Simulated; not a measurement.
**ThAs (rocksalt): exact exchange against the cheap answer (a further series)**

One table from this session's results is given with a row withheld; the runs are named, their logs left out.

Program: an electronic-structure code. Level of theory: DFT at several levels, plane waves, PAW. These are calculated values, not measurements.

1 further run of the same task is left out (it didn't finish).

## The structure to begin with

It takes space group Fm-3m (No. 225, cubic). The conventional cell has a = 5.972 Å, b = 5.972 Å, c = 5.972 Å, α = 90.00°, β = 90.00°, γ = 90.00°. Around Th (site symmetry m-3m) lie 6 As at 2.99 Å. As (site symmetry m-3m) is surrounded by 6 Th at 2.99 Å.

Coordinates:

```cif
data_structure
_symmetry_space_group_name_H-M 'P 1'
_symmetry_Int_Tables_number 1
_cell_length_a 4.2228
_cell_length_b 4.2228
_cell_length_c 4.2228
_cell_angle_alpha 60.000
_cell_angle_beta 60.000
_cell_angle_gamma 60.000
_cell_volume 53.25
loop_
_atom_site_label
_atom_site_type_symbol
_atom_site_fract_x
_atom_site_fract_y
_atom_site_fract_z
_atom_site_occupancy
Th1 Th 0.50000 0.50000 0.50000 1
As1 As 0.00000 0.00000 0.00000 1
```

At PBE, an earlier run found 2.05 GPa for this cell of 26.624 Å³/atom (8×8×8 mesh), no gap.

All runs below keep this geometry.

Levels to run, all on a 6×6×6 mesh: PBE0 form (fraction 0.15); HSE06; revPBE0. Hardware: 4 threads of Arm Neoverse V1, shared host.

An earlier series ran PBE on this mesh: volume 26.624 Å³/atom, pressure 2.02 GPa, metallic.

Set-up of the first run:

The input, input.yaml:

```yaml
crystal:
  lattice:
    - [0.0, 2.9860014484, 2.9860014484]
    - [2.9860014484, 0.0, 2.9860014484]
    - [2.9860014484, 2.9860014484, 0.0]
  atoms:
    - { symbol: Th, position: [0.5, 0.5, 0.5] }
    - { symbol: As, position: [0.0, 0.0, 0.0] }
basis:
  ecutwfc: 420
  ecutrho_ratio: 4
kpoints:
  mp_grid: { grid: [6, 6, 6] }
hamiltonian:
  xc: { exchange: pbe, correlation: pbe, exx: { coeff: 0.15 } }
scf:
  occupations: { method: gaussian, width: 0.05 }
  n_extra_bands: 9
output:
  forces: true
  stress: true
  eigenvalues: true
  populations: true
  hubbard: { sites: [{ species: Th, l: f }] }
  dos: { projected: true, de: 0.02 }
```

Command:

```console
$ dft run input.yaml --threads 4 --pin off --max-ram 6144MiB --backend cpu --events-out ev --progress --plain --runs-dir out
```

Among the steps run: PBE0 form (fraction 0.15); HSE06; revPBE0.

One table of the session follows, with a row left open; its other results are not shown here.

```
                    level  pressure (GPa)
     PBE (earlier series)             2.0
PBE0 form (fraction 0.15)               ?
                    HSE06             0.7
                  revPBE0             1.6
```

Estimate the missing values for PBE0 form (fraction 0.15).

As computed: pressure (GPa): 1.2. In the column «pressure (GPa)» it lies between HSE06 (0.7) and revPBE0 (1.6).

Caveats from the session: «metal» means no gap on the mesh; bands that overlap can still move apart without opening one. Gaps are over this coarse mesh alone, and total energies of different levels can't be compared. The program warned that the SCF threshold is loose for the stress of this hybrid run. For a metal under a hybrid functional this mesh is coarse. Warnings in the runs' records: stress scf threshold loose, filled band counts differ across k points, stress exchange threshold loose.

Time and hardware: 5 timed runs behind this (inputs of 2 atoms) needed 0.66 to 27 s of wall time each (median 22 s), on 4 threads of Arm Neoverse V1. For example: PBE single point (2 runs), 0.66 to 0.71 s each; HSE06 single point, 23 s; revPBE0 single point, 27 s. The times give a sense of scale, and aren't a controlled comparison. The machines were shared, so the times are rough. The program was a development build.
